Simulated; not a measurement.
CGeClCl as a chair-type functionalised monolayer at its r2SCAN geometry, run at 4 levels of theory. All values are calculated for a non-magnetic cell, which may be hypothetical.

The LDA input:
```yaml
crystal:
  lattice:
    - [3.3707198624, 0.0, 0.0]
    - [-1.6853599312, 2.9191290299, 0.0]
    - [0.0, 0.0, 32.757466664]
  atoms:
    - { symbol: C, position: [0.3333333333, 0.6666666667, 0.3137727512] }
    - { symbol: Ge, position: [0.6666666667, 0.3333333333, 0.2956253824] }
    - { symbol: Cl, position: [0.3333333333, 0.6666666667, 0.3690194292] }
    - { symbol: Cl, position: [0.6666666667, 0.3333333333, 0.2307296648] }
  periodic: [true, true, false]
kpoints:
  mp_grid: { grid: [12, 12, 1] }
  band_path:
    path: [[0.0, 0.0, 0.0], [0.5, 0.0, 0.0], [0.3333333333, 0.3333333333, 0.0]]
    npoints: 1
hamiltonian:
  xc: lda
scf:
  occupations: { method: fixed }
  n_extra_bands: 5
output:
  forces: true
  stress: true
  eigenvalues: true
```

Main results, then, where recorded, the levels near the gap in eV from the Fermi energy (columns number the bands from 0), one row a point of the path (Γ, M, K):
```
Crystal: 4 atoms, lattice volume = 322.319 Å³
Symmetry: 6 space group operations
Space group: P3m1 (ITA 156)
```
```
Basis set: ecut = 420 eV, 6325 PW (Γ)
k-points: 19 of 144 (time reversal used)
SCF 1 converged in 9 iterations: F = -6546.869385 eV  dr2 = 3.20e-8
Free energy (F): -6546.869385 eV
Fermi energy:    -5.916471 eV
--- Forces (eV/Å), atoms counted from 1 ---
  atom   1  C       0.00000      0.00000      0.23750
  atom   2  Ge      0.00000      0.00000    -0.00792
  atom   3  Cl      0.00000      0.00000    -0.37491
  atom   4  Cl      0.00000      0.00000      0.14448
--- 2D stress c σ (N/m, compression-positive) ---
       -2.435043       0.000000       0.000000
        0.000000      -2.435043       0.000000
        0.000000       0.000000       0.000000
  P = ½ c Tr σ = -2.4350 N/m
```
```tsv
band_13	band_14	band_15	band_16	band_17	band_18
-1.084	0.000	0.000	1.616	2.547	4.997
-3.071	-1.793	-0.840	2.191	3.887	4.213
-2.846	-2.566	-2.311	4.071	4.406	5.360
```

The LDA gap is direct at Γ: 1.62 eV.

**Question.** In the first input these blocks are replaced (the band path and keys that only write files left aside):
```yaml
hamiltonian:
  xc: r2scan
```
What comes out?

**Answer.**
```
Basis set: ecut = 500 eV, 8171 PW (Γ)
k-points: 19 of 144 (time reversal used)
SCF 1 converged in 8 iterations: F = -6722.123430 eV  dr2 = 7.70e-8
Free energy (F): -6722.123430 eV
Fermi energy:    -5.977792 eV
--- Forces (eV/Å), atoms counted from 1 ---
  atom   1  C       0.00000      0.00000      0.00013
  atom   2  Ge      0.00000      0.00000    -0.00008
  atom   3  Cl      0.00000      0.00000      0.00005
  atom   4  Cl      0.00000      0.00000     0.00000
--- 2D stress c σ (N/m, compression-positive) ---
       -0.001381       0.000000       0.000000
        0.000000      -0.001381       0.000000
        0.000000       0.000000       0.000000
  P = ½ c Tr σ = -0.0014 N/m
```
```tsv
band_13	band_14	band_15	band_16	band_17	band_18
-1.244	0.000	0.000	2.046	3.050	5.598
-3.165	-1.943	-0.901	2.639	4.418	4.826
-2.990	-2.645	-2.384	4.577	5.033	5.978
```
The r2SCAN gap is direct at Γ: 2.05 eV. The mean stress is close to zero (0.00 N/m).

**Question.** Another run on the same cell gave
```
Basis set: ecut = 420 eV, 6325 PW (Γ)
k-points: 7 of 36 (time reversal used)
SCF 1 stopped early in 7 iterations: F = -6705.080104 eV  dr2 = 9.08e-5
SCF 2 stopped early in 6 iterations: F = -6706.397720 eV  dr2 = 4.06e-6
hybrid outer 1: dexx = +1.045e-2 eV, tail = 4.58e-5 eV
SCF 3 converged in 3 iterations: F = -6706.397860 eV  dr2 = 5.80e-8
hybrid outer 2: dexx = +2.954e-7 eV, tail = 1.32e-7 eV, Δε = 6.13e-3 eV
Free energy (F): -6706.397860 eV
Fermi energy:    -6.428872 eV
```
```tsv
band_26	band_27	band_28	band_29	band_30	band_31	band_32	band_33	band_34	band_35	band_36	band_37
-1.354	-1.354	-0.089	-0.089	0.000	0.000	2.853	2.853	3.830	3.830	5.905	5.905
-3.325	-3.325	-2.147	-2.147	-1.011	-1.011	3.378	3.378	5.347	5.347	5.599	5.599
-3.244	-3.176	-2.824	-2.780	-2.578	-2.569	5.555	5.569	5.905	5.910	6.664	6.689
```
Which level of theory and mesh gave it?

**Answer.** It is HSE06+SOC, judged by the exchange loop and the size of the gap (a near hybrid could fit too), with spin-orbit coupling since the bands come doubled, on 6×6×1; the blocks that differ from the first input, but for the band path:
```yaml
kpoints:
  mp_grid: { grid: [6, 6, 1] }
hamiltonian:
  xc: hse06
scf:
  occupations: { method: fixed }
  n_extra_bands: 10
magnetization:
  noncollinear: true
  spin_orbit: true
output:
  eigenvalues: true
```
The HSE06+SOC gap is direct at Γ: 2.85 eV.

r2SCAN0. Against the first input these blocks differ (the band path and keys that only write files left aside):
```yaml
kpoints:
  mp_grid: { grid: [6, 6, 1] }
hamiltonian:
  xc: r2scan0
```

```
Basis set: ecut = 500 eV, 8171 PW (Γ)
k-points: 7 of 36 (time reversal used)
SCF 1 stopped early in 5 iterations: F = -6722.118545 eV  dr2 = 1.53e-4
Exchange kernel: α = 0.2500, full range, Wigner–Seitz truncation, v(0) = 17064.6368 eV·Å³, q-mesh 6×6×1
SCF 2 stopped early in 8 iterations: F = -6720.642776 eV  dr2 = 1.12e-6
hybrid outer 1: dexx = +7.592e-3 eV, tail = 2.06e-5 eV
SCF 3 converged in 5 iterations: F = -6720.642844 eV  dr2 = 5.08e-10
hybrid outer 2: dexx = +4.510e-7 eV, tail = 1.04e-8 eV, Δε = 2.07e-3 eV, ΔF = 4.46e-3 eV/Å
Free energy (F): -6720.642844 eV
Fermi energy:    -7.009444 eV
--- Forces (eV/Å), atoms counted from 1 ---
  atom   1  C       0.00000      0.00000      0.02990
  atom   2  Ge      0.00000      0.00000      0.00414
  atom   3  Cl      0.00000      0.00000    -0.27992
  atom   4  Cl      0.00000      0.00000      0.24607
--- 2D stress c σ (N/m, compression-positive) ---
       -1.262477       0.000000       0.000000
        0.000000      -1.262477       0.000000
        0.000000       0.000000       0.000000
  P = ½ c Tr σ = -1.2625 N/m
```
```tsv
band_13	band_14	band_15	band_16	band_17	band_18
-1.472	0.000	0.000	3.779	4.851	6.838
-3.406	-2.229	-1.022	4.314	6.385	6.648
-3.318	-2.865	-2.644	6.602	6.983	7.726
```

The r2SCAN0 gap is direct at Γ: 3.78 eV. The mean in-plane stress at these positions is -1.3 N/m, compression counted positive. (The program warns that its thresholds are loose for a hybrid's stress.)

The hybrids run on coarser meshes, which limits their stresses and small splittings of levels.

Totals of different functionals, or with and without spin-orbit coupling, can't be compared.

Only the levels marked +SOC include spin-orbit coupling.

For some runs the program warns that the potential is rough where the density is thin, which bears on empty states near the vacuum.

Timing: 7 timed runs behind this (inputs of 4 atoms) needed 4.4 s to 8.5 min of wall time each (median 23 s), on 4 threads of Arm Neoverse V2. For example: LDA single point, 4.4 s; r2SCAN single point, 11 s; r2SCAN relaxation, 42 s; r2SCAN0 single point, 3.1 min. Launch command: `dft run input.yaml --threads 4 --pin off --max-ram 5529MiB --backend cpu --events-out ev --progress --plain --runs-dir out`. This isn't a like-for-like benchmark. The hosts were shared with other jobs. The program was a development build.
